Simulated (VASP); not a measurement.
# ZnS: vacuum levels of a slab or layer

ZnS, slab, 4 atoms in the cell. PBE; PAW potentials Zn, S (PBE set).

Crystal: ZnS, F-43m; Vacuum (Å): 25; k-point spacing in the plane (1/Å): 0.16; Face: (1 1 1); Atomic planes: 4; Dipole correction: yes; Starting cell: bulk cell relaxed first with the same functional.

## Input

INCAR:
```
ALGO = Normal
AMIN = 0.01
DIPOL = 0.5 0.5 0.5
EDIFF = 1E-7
ENCUT = 500
GGA = PE
IDIPOL = 3
ISMEAR = 0
KPAR = 4
LASPH = True
LCHARG = False
LDIPOL = True
LREAL = False
LVACPOTAV = True
LVHAR = True
LWAVE = False
NELM = 150
PREC = Accurate
SIGMA = 0.1
```

KPOINTS:
```
Automatic mesh
0
Gamma
  12 12 1
  0 0 0
```

POSCAR:
```
ZnS
1.0
    3.8476810488      0.0000000000      0.0000000000
   -1.9238405244      3.3321895339      0.0000000000
    0.0000000000      0.0000000000     28.9270230251
Zn S
2 2
Direct
    0.7500000000      0.8750000000      0.4321218948
    0.4166666667      0.2083333333      0.5407268631
    0.4166666667      0.2083333333      0.4592731369
    0.0833333334      0.5416666667      0.5678781052
```

Commands:
```
cat potpaw_PBE.64/Zn/POTCAR potpaw_PBE.64/S/POTCAR > POTCAR
mpirun -np 4 vasp_std > vasp.out
```

## Result

- Work function, upper and lower face (eV): 6.51, 2.45
- Gap on the mesh (eV): 0.13

Work function: 6.51 eV on the upper face and 2.45 eV on the lower.

Limits: The face is cut as in the bulk; no reconstruction is tried; this is an ideal polar cut with unlike, charged faces; real surfaces reconstruct or end otherwise, and the potential drops across the slab, so its band edges belong to unlike faces; band edges are those on the mesh, and even and odd meshes hold different points.

VASP 6.6.1 took 129 s on 4 cores (AMD EPYC 7R43 (Zen 3)), a shared host.
